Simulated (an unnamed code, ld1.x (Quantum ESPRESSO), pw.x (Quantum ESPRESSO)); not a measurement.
**Equation-of-state test of one RRKJ potential (osmium)**

osmium, norm-conserving RRKJ (Kleinman–Bylander form), made with ld1.x (Quantum ESPRESSO) 7.5 (PBEsol, scalar-relativistic). Core [Xe] 4f14, reference 5d6 6s1.75 6p0.25. Waves: 6p (bound): rc 3.85 bohr; 5d (bound): rc 2.20 bohr; 6s (bound): rc 2.45 bohr. Local part: the s channel. Core correction: none.

Atomic tests: cutoffs needed: 30 Ry and 35 Ry (the cutoffs (Ry, on a coarse ladder) from which the occupation-weighted sum of valence levels, in a spherical-Bessel basis at the reference potential, stays within 10 and 1 mRy of its value at 400 Ry); ghost test: no extra level below or beside the all-electron valence levels (p, d, s, f tested) (spherical-Bessel basis up to 400 Ry, 20 bohr box); largest excitation error: -60 meV (all-electron minus pseudo) for 5d5 6s2 6p1, out of 7 test configurations.

Crystal test: sc Os in pw.x 7.5, no spin, 13³ k-points, Fermi–Dirac smearing 0.01 Ry, cutoffs 45/180 Ry. The reference is all-electron LAPW (unnamed code) with the same functional, mesh and smearing; V0 and B0 come from Birch–Murnaghan fits to the pressures at five volumes. Errors are pseudo minus all-electron; Δ is the rms difference of the E(V) curves that follow from these fits, minima aligned, over ±6 % about the mean V0. Mesh and smearing are coarse, so the numbers serve the comparison and aren't converged zero-temperature values; the lattice is a test structure that the element need not adopt.

All-electron: a0 = 2.531 Å (V0 = 16.22 Å³/atom), B0 = 294.0 GPa.

**Question.** How far does the potential miss the all-electron equation of state?

**Answer.** mean pressure error (GPa): +12.01; a0 (Å): 2.565; a0 error (%): +1.31; B0 error (%): -5.3; Δ (meV/atom): 40.5. The largest radius (3.85 bohr) exceeds half the bond length (2.39 bohr), so the spheres overlap, which is one possible source of error among others. This is a poor potential for the solid.

| V (Å³/atom) | P all-electron (GPa) | P pseudo (GPa) |
| --- | --- | --- |
| 15.412 | 16.99 | 31.02 |
| 15.817 | 7.89 | 20.81 |
| 16.223 | -0.01 | 11.91 |
| 16.629 | -6.86 | 4.14 |
| 17.034 | -12.81 | -2.64 |

**Question.** At the middle volume, how do free energy and pressure move when the wave cutoff is lowered (ecutrho kept at four times it)?

**Answer.**

| cutoff (Ry) | shift of F (meV/atom) | shift of P (GPa) |
| --- | --- | --- |
| 20 | +3602.6 | -148.49 |
| 27 | +285.0 | -21.84 |
| 36 | +1.6 | -0.09 |

The run at the middle volume (84 k-points, 7 iterations) took about 4.9 s on one core of a shared host (Neoverse-V2, 96 threads, 742 GiB, load 54).
